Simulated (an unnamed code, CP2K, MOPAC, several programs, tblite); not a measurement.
Energy against volume for AlInAs2 as one 4-atom ordering (P-4m2) on the zincblende lattice, at fixed shape and fractional coordinates, computed by several methods (PBE and r2SCAN, where shown, with plane waves in the unnamed code); the cell shown is that of r2SCAN. With free coordinates or axes held, a curve is too stiff, and on another method's shape its minimum isn't the method's own volume. It is tetragonal, P-4m2 (No. 115); conventional cell a = 4.161 Å, c = 5.889 Å, 25.49 Å³ an atom. Around Al lie 4 As at 2.48 Å; around As lie 2 Al at 2.48 Å and 2 In at 2.62 Å; around In lie 4 As at 2.62 Å. Computed, not measured; no magnetism was allowed, and whether the structure is a known phase isn't checked. Energies count from each curve's lowest point; fits are third-order Birch-Murnaghan.

```cif
data_structure
_symmetry_space_group_name_H-M 'P-4m2'
_symmetry_Int_Tables_number 115
_cell_length_a 4.1608
_cell_length_b 4.1608
_cell_length_c 5.8893
_cell_angle_alpha 90.000
_cell_angle_beta 90.000
_cell_angle_gamma 90.000
_cell_volume 101.96
loop_
_atom_site_label
_atom_site_type_symbol
_atom_site_symmetry_multiplicity
_atom_site_Wyckoff_symbol
_atom_site_fract_x
_atom_site_fract_y
_atom_site_fract_z
_atom_site_occupancy
Al1 Al 1 a 0.00000 0.00000 0.00000 1
As1 As 2 g 0.00000 0.50000 0.22853 1
In1 In 1 c 0.50000 0.50000 0.50000 1
```

PBE/SZV (CP2K), on the shape of the cell shown:
```csv
V (Å³/atom),E (meV/atom)
22.431,238.59
23.960,102.27
25.489,28.12
27.019,0.00
28.548,5.55
```
V₀ = 27.48 Å³ an atom and B₀ = 58 GPa.

light PBE (260 eV and a coarse mesh), on the shape of the cell shown:

| V (Å³/atom) | E (meV/atom) |
| --- | --- |
| 23.450 | 134.39 |
| 24.470 | 68.38 |
| 25.489 | 47.35 |
| 26.509 | 25.02 |
| 27.529 | 0.00 |
| 28.548 | 54.43 |

The points scatter about the fit by more than 0.3 meV an atom, since at so low a cutoff the number of plane waves jumps with the volume, so no fit is quoted.

GFN2-xTB (tblite), on the shape of the cell shown, as a cluster of 32 atoms at the zone centre:
```
V (Å³/atom)  E (meV/atom)
     22.431        193.64
     23.960         80.47
     25.489         21.76
     27.019          0.00
     28.548          4.67
```
V₀ = 27.45 Å³ an atom and B₀ = 44 GPa.

Q: PBE/DZVP (CP2K), on the shape of the cell shown, gives
```csv
V (Å³/atom),E (meV/atom)
22.431,155.84
23.960,54.30
25.489,7.17
27.019,0.00
28.548,21.55
```
What equilibrium volume and bulk modulus follow?

A: V₀ = 26.58 Å³ an atom and B₀ = 57 GPa.

Q: PM7 (MOPAC), on the shape of the cell shown, as a cluster of 32 atoms at the zone centre, gives

| V (Å³/atom) | E (meV/atom) |
| --- | --- |
| 22.431 | 75.50 |
| 23.960 | 0.00 |
| 25.489 | 2.81 |
| 27.019 | 58.13 |
| 28.548 | 146.72 |

What equilibrium volume and bulk modulus follow?

A: V₀ = 24.62 Å³ an atom and B₀ = 109 GPa.

Wall-clock times: PBE single point in the unnamed code (6 runs, 4 atoms), 0.57 to 0.85 s each on 2 threads. They ran on Arm Neoverse V1. The times give a sense of scale. The hosts were shared, so the times are rough. The unnamed code was a development build.
